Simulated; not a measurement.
**rocksalt-structured FeSb**

Method: r²SCAN, scalar-relativistic; collinear spin; PAW, 500 eV, Γ-centred 12×12×12 mesh, 0.05 eV Gaussian smearing. The datasets are the program's generated set soft_2.

```cif
data_structure
_symmetry_space_group_name_H-M 'P 1'
_symmetry_Int_Tables_number 1
_cell_length_a 3.8565
_cell_length_b 3.8565
_cell_length_c 3.8565
_cell_angle_alpha 60.000
_cell_angle_beta 60.000
_cell_angle_gamma 60.000
_cell_volume 40.56
loop_
_atom_site_label
_atom_site_type_symbol
_atom_site_fract_x
_atom_site_fract_y
_atom_site_fract_z
_atom_site_occupancy
Fe1 Fe 0.50000 0.50000 0.50000 1
Sb1 Sb 0.00000 0.00000 0.00000 1
```

The cell came from substitution into a structure type; no database entry of this phase was matched, which doesn't show that none exists.

Magnetic state: ferromagnetic, site spin moments Fe 3.01; Sb -0.07 μB.

The electronic state has lower symmetry than the lattice and leaves a non-hydrostatic stress of up to 0.4 GPa in this cell.

Path: Γ–X–U | K–Γ–L–W–X, with Γ = (0.000, 0.000, 0.000), X = (0.500, 0.000, 0.500), U = (0.625, 0.250, 0.625), K = (0.375, 0.375, 0.750), L = (0.500, 0.500, 0.500), W = (0.500, 0.250, 0.750) in reciprocal vectors of the calculation's cell.

Problem. Is it a metal or an insulator, and if it has a gap, where are the band edges on this path?

Solution. A metal: bands cross the Fermi level.

Levels between -5 and 3 eV from the Fermi level at the path's named points:
```tsv
point	spin	below E_F (eV)	above E_F (eV)
Γ	up	-4.06 -4.06 -3.55 -3.55 -3.01	1.59 1.59 1.59
Γ	down	-0.94 -0.54 -0.54	0.54 0.54 1.50 1.50 1.54
X	up	-4.25 -3.65 -3.38 -2.71 -2.39 -1.63 -1.61	1.08
X	down	-1.66 -1.64 -1.23 -0.13	0.25 0.86 1.39 2.63
U	up	-4.97 -4.76 -3.97 -3.70 -3.36 -2.45 -2.29 -0.24	
U	down	-4.64 -4.27 -2.08 -0.47	0.34 0.77 1.31 1.63
K	up	-4.93 -4.90 -3.97 -3.52 -3.17 -2.64 -2.37 -0.22	2.99
K	down	-4.61 -4.21 -2.09 -0.52	0.30 0.88 0.95 1.72
L	up	-4.42 -4.35 -3.70 -3.36 -2.66	2.83 2.84
L	down	-2.35 -2.04 -0.26	0.52 1.20
W	up	-4.74 -4.57 -4.48 -3.40 -2.86 -2.47 -2.28 -2.24	
W	down	-4.14 -4.05 -3.42 -0.20	0.13 0.48 1.32 1.45
```

Spin–orbit coupling, which matters for such heavy elements, is left out. The run wasn't fully tested for a lower electronic state. The order of the orbitals lowers the symmetry, along an axis that is one of several equivalent ones. Site moments are of spin, integrated over atomic spheres. No antiparallel order was tried.

Run time: the r2SCAN single point behind this (2 atoms in its input) took 63 s on 2 threads of Arm Neoverse V2, with a peak memory of 1.2 GiB. The command was `dft run input.yaml --threads 2 --pin off --max-ram 2662MiB --backend cpu --events-out ev --progress --plain --runs-dir out`. The host was shared, so the time is rough. The program was a development build.
